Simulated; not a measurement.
**Structure search for Si3Sn**

Theory: DFT PBE, scalar-relativistic, plane waves, PAW. Settings: cutoff 420 eV, Γ-centred meshes spaced at most about 0.3 Å⁻¹, and about 0.25 Å⁻¹ or finer for metals (2π included), Gaussian smearing. No spin polarisation.

Energies over the elements count from the elements' standard structures at the same level, with no fitted energy shifts. The references include grey tin.

Temperature and zero-point effects are left out. Larger cells and other orderings weren't all tried, so the list isn't exhaustive. For metals, differences of a few meV/atom aren't resolved. Kohn–Sham gaps at this level usually fall short of measured ones. The zero gap of P4/mmm at 18.7 Å³/atom may come from the functional, which often closes small gaps.

Invented guesses were relaxed alike, and ends that match in structure were merged. ΔE counts from the first row. Coordination counts Si atoms around Sn (those within 1.25 times the shortest such distance or 1.15 times the sum of covalent radii, 1.27 where that leaves under three; a plus sign parts nearer from farther groups; the shortest distance is added where it exceeds 1.18 times the sum of covalent radii). The ends were matched against large subsets of the Crystallography Open Database and the Materials Project, so a missing match doesn't prove that a structure is unreported.

| # | reached from | type and space group | atoms | Å³/atom | coordination | ΔE (meV/atom) | gap on mesh (eV) | in databases |
| --- | --- | --- | --- | --- | --- | --- | --- | --- |
| 1 | Si and Sn ordered on diamond sites | P-4m2 (No. 115) | 4 | 23.9 | Sn 4 | 0 | 0.22 | no match |
| 2 | a relaxed cell, shaken at random and relaxed again | P4/nmm (No. 129) | 8 | 20.7 | Sn 5 | 226 | 0.00 | no match |
| 3 | Si and Sn ordered on hcp sites | P-6m2 (No. 187) | 4 | 19.7 | Sn 6+2 from 3.0 Å | 244 | 0.00 | no match |
| 4 | Si and Sn ordered on fcc sites | P4/mmm (No. 123) | 4 | 18.3 | Sn 10 from 3.1 Å | 303 | 0.00 | no match |
| 5 | a relaxed cell, shaken at random and relaxed again | Cccm (No. 66) | 8 | 19.9 | Sn 6 | 332 | 0.00 | no match |
| 6 | random cell | Im-3m (No. 229) | 4 | 19.6 | Sn 6 | 335 | 0.00 | no match |
| 7 | Si and Sn ordered on fcc sites | Cmmm (No. 65) | 4 | 18.4 | Sn 10+2 | 470 | 0.00 | no match |
| 8 | EuAu3 type (Fm-3m) | BiF3 (D0_3), Fm-3m (No. 225) | 4 | 18.3 | Sn 8+6 | 472 | 0.00 | no match |
| 9 | Si and Sn ordered on fcc sites | P4/mmm (No. 123) | 4 | 18.7 | Sn 4+8 | 491 | 0.00 | no match |
| 10 | CuAu3 type (Pm-3m) | Cu3Au (L1_2), Pm-3m (No. 221) | 4 | 18.6 | Sn 12 from 3.0 Å | 502 | 0.00 | no match |
| 11 | V3Si type (Pm-3n) | A15, Pm-3n (No. 223) | 8 | 18.8 | Sn 12 from 3.0 Å | 551 | 0.00 | no match |
| 12 | random cell | P4/mmm (No. 123) | 4 | 22.8 | Sn 8 | 694 | 0.00 | no match |
| 13 | Li3N type (P6/mmm) | Li3N, P6/mmm (No. 191) | 4 | 27.4 | Sn 8 | 1130 | 0.00 | no match |

The lowest: Space group P-4m2 (No. 115), tetragonal, a = 4.060 Å, c = 5.797 Å. Si on a site of symmetry 2mm has 2 Si at 2.41 Å and 2 Sn at 2.58 Å; Si on a site of symmetry -4m2 is surrounded by 4 Si at 2.41 Å; Sn has 4 Si at 2.58 Å. Its energy over the elements is +0.126 eV/atom. A positive value: parting into the elements would lower its energy. An observed structure of this formula, if there is one, may be missing.

```yaml
crystal:
  lattice:
    - [4.06034, 0.00000, 0.00000]
    - [0.00000, 4.06034, 0.00000]
    - [0.00000, 0.00000, 5.79705]
  atoms:
    - { symbol: Si, position: [0.50000, 0.00000, 0.22469] }
    - { symbol: Si, position: [0.00000, 0.50000, 0.77531] }
    - { symbol: Si, position: [0.50000, 0.50000, 0.00000] }
    - { symbol: Sn, position: [0.00000, 0.00000, 0.50000] }
```

The second: Space group P4/nmm (No. 129), tetragonal, a = 5.024 Å, c = 6.569 Å. Si on a site of symmetry 2mm is surrounded by 1 Si at 2.35 Å, 2 Si at 2.56 Å and 2 Sn at 2.72 Å; Si on a site of symmetry 4mm is surrounded by 4 Si at 2.56 Å and 1 Sn at 2.66 Å; Sn has 5 Si at 2.66–2.72 Å. Counting Si atoms around Sn, the first has Sn 4 and the second has Sn 5. Shaken at random and relaxed again, row 1 came back. Cells without such a test can be saddle points. Some candidate types were left out of the draw beforehand, so a known form may be missing.
